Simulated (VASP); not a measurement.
# Cd: equation of state

Cd, P6_3/mmc (no. 194), 2 atoms in the cell. LDA; PAW potentials Cd (LDA set).

What the run is for: equation of state; Volumes (times the given one): 0.91, 0.94, 0.97, 1, 1.03, 1.06, 1.09.

## Input

INCAR:
```
SYSTEM = Cd
GGA = CA
ISMEAR = 0
SIGMA = 0.04
LWAVE = .FALSE.
LCHARG = .FALSE.
ISIF = 2
NSW = 0
PREC = Accurate
LASPH = .TRUE.
LREAL = .FALSE.
ALGO = Normal
EDIFF = 1E-7
NELM = 120
GGA_COMPAT = .FALSE.
ENCUT = 720
KPAR = 4
```

KPOINTS:
```
Automatic mesh
0
Gamma
  17 17 8
  0 0 0
```

POSCAR.step1:
```
Cd
1.0
    2.8866802540      0.0000000000      0.0000000000
   -1.4433401270      2.4999384326      0.0000000000
    0.0000000000      0.0000000000      5.4437955764
Cd
2
Direct
    0.6666666667      0.3333333333      0.7500000000
    0.3333333333      0.6666666667      0.2500000000
```

POSCAR.step2:
```
Cd
1.0
    2.9180596717      0.0000000000      0.0000000000
   -1.4590298358      2.5271138055      0.0000000000
    0.0000000000      0.0000000000      5.5029719036
Cd
2
Direct
    0.6666666667      0.3333333333      0.7500000000
    0.3333333333      0.6666666667      0.2500000000
```

POSCAR.step3:
```
Cd
1.0
    2.9487783467      0.0000000000      0.0000000000
   -1.4743891733      2.5537169584      0.0000000000
    0.0000000000      0.0000000000      5.5609021808
Cd
2
Direct
    0.6666666667      0.3333333333      0.7500000000
    0.3333333333      0.6666666667      0.2500000000
```

POSCAR.step4:
```
Cd
1.0
    2.9788700000      0.0000000000      0.0000000000
   -1.4894350000      2.5797770946      0.0000000000
    0.0000000000      0.0000000000      5.6176500000
Cd
2
Direct
    0.6666666667      0.3333333333      0.7500000000
    0.3333333333      0.6666666667      0.2500000000
```

POSCAR.step5:
```
Cd
1.0
    3.0083656806      0.0000000000      0.0000000000
   -1.5041828403      2.6053211033      0.0000000000
    0.0000000000      0.0000000000      5.6732739145
Cd
2
Direct
    0.6666666667      0.3333333333      0.7500000000
    0.3333333333      0.6666666667      0.2500000000
```

POSCAR.step6:
```
Cd
1.0
    3.0372940483      0.0000000000      0.0000000000
   -1.5186470242      2.6303738046      0.0000000000
    0.0000000000      0.0000000000      5.7278279719
Cd
2
Direct
    0.6666666667      0.3333333333      0.7500000000
    0.3333333333      0.6666666667      0.2500000000
```

POSCAR.step7:
```
Cd
1.0
    3.0656816194      0.0000000000      0.0000000000
   -1.5328408097      2.6549581623      0.0000000000
    0.0000000000      0.0000000000      5.7813621773
Cd
2
Direct
    0.6666666667      0.3333333333      0.7500000000
    0.3333333333      0.6666666667      0.2500000000
```

Commands (each step's output is kept before the next begins):
```
cat potpaw_LDA.64/Cd/POTCAR > POTCAR
cp POSCAR.step1 POSCAR
mpirun -np 4 vasp_std > vasp.out
cp POSCAR.step2 POSCAR
mpirun -np 4 vasp_std > vasp.out
cp POSCAR.step3 POSCAR
mpirun -np 4 vasp_std > vasp.out
cp POSCAR.step4 POSCAR
mpirun -np 4 vasp_std > vasp.out
cp POSCAR.step5 POSCAR
mpirun -np 4 vasp_std > vasp.out
cp POSCAR.step6 POSCAR
mpirun -np 4 vasp_std > vasp.out
cp POSCAR.step7 POSCAR
mpirun -np 4 vasp_std > vasp.out
```

## Result

- Equilibrium volume (A^3/atom): 20.243
- Bulk modulus (GPa): 72.8
- Pressure derivative of the modulus: 6.2
- Volume at zero printed pressure (A^3/atom): 20.238

Energy over volume:

| Volume (A^3/atom) | Energy (eV/atom) | Pressure (GPa) |
|---|---|---|
| 19.6426 | -1.51270 | 2.41 |
| 20.2902 | -1.51709 | -0.17 |
| 20.9378 | -1.51212 | -2.25 |
| 21.5853 | -1.49967 | -3.87 |
| 22.2329 | -1.48160 | -5.08 |
| 22.8804 | -1.45910 | -6.09 |
| 23.5280 | -1.43278 | -6.92 |

Limits: Every volume keeps the cell's shape and the atoms' fractional positions, so the modulus is that of a clamped cell, stiffer than the relaxed one, above all in layered crystals.

VASP 6.6.1 took 187 s on 4 cores (Intel Xeon Platinum 8488C (Sapphire Rapids)), a shared host.
